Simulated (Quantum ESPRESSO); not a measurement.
LiTiO2 in Quantum ESPRESSO: the effect of functional

LiTiO2:

```
CELL_PARAMETERS angstrom
2.97658 1.71853 10.80612
-1.48829 0.85926 5.40306
0.00000 -1.71853 5.40306
ATOMIC_POSITIONS crystal
Li 0.25000 0.50000 0.50000
Ti 0.00000 0.00000 0.00000
O 0.13335 0.26670 0.26670
O 0.36665 0.73330 0.73330
Li 0.75000 0.50000 0.50000
Ti 0.50000 0.00000 0.00000
O 0.63335 0.26670 0.26670
O 0.86665 0.73330 0.73330
```

The cell comes from a database or a generator and needn't be the stable form of this composition.

Alike in all runs:

- Program: Quantum ESPRESSO 7.5
- Task: single point
- Potentials or basis: PseudoDojo 0.5 SR PBE standard
- Cutoff: 1143 eV
- Density cutoff: 4572 eV
- k mesh: 2 × 4 × 4
- Occupations: gaussian, width 0.05 eV
- Spin: collinear spin, antiferromagnetic start
- Starting moments: [0.0, 1.0, 0.0, 0.0, -0.0, -1.0, -0.0, -0.0] μB
- Hubbard terms: Ti d U = 3 eV

```tsv
functional	pressure (GPa)	largest force (eV/Å)
LDA	?	?
PBEsol	-1.8	1.75
PBE	4.4	1.94
revPBE	7.3	2.06
RPBE	10.9	2.16
PW91	7.0	1.96
```

Question: What does the run with functional LDA give?

Answer: Pressure -6.5 GPa; largest force 1.57 eV/Å.

Caveats: all runs use coarse meshes; the potentials were made for another functional, which shifts forces and pressure (some runs); forces of over 1 eV/Å show positions far from the minimum, so gaps and moduli don't describe the material at rest (some runs).

Wall time of the runs with 8 atoms in the input: PW91+U single point, 5.3 min; RPBE+U single point, 6.3 min; PBEsol+U single point, 6.4 min; LDA+U single point, 8.9 min; PBE+U single point, 11 min; revPBE+U single point, 11 min. They ran on 2 MPI ranks of Arm Neoverse V1. Launch command: `OMP_NUM_THREADS=1 mpirun -n 2 pw.x -nk 2 -in pw.in > pw.out`. This isn't a like-for-like benchmark. The hosts were shared with other jobs.
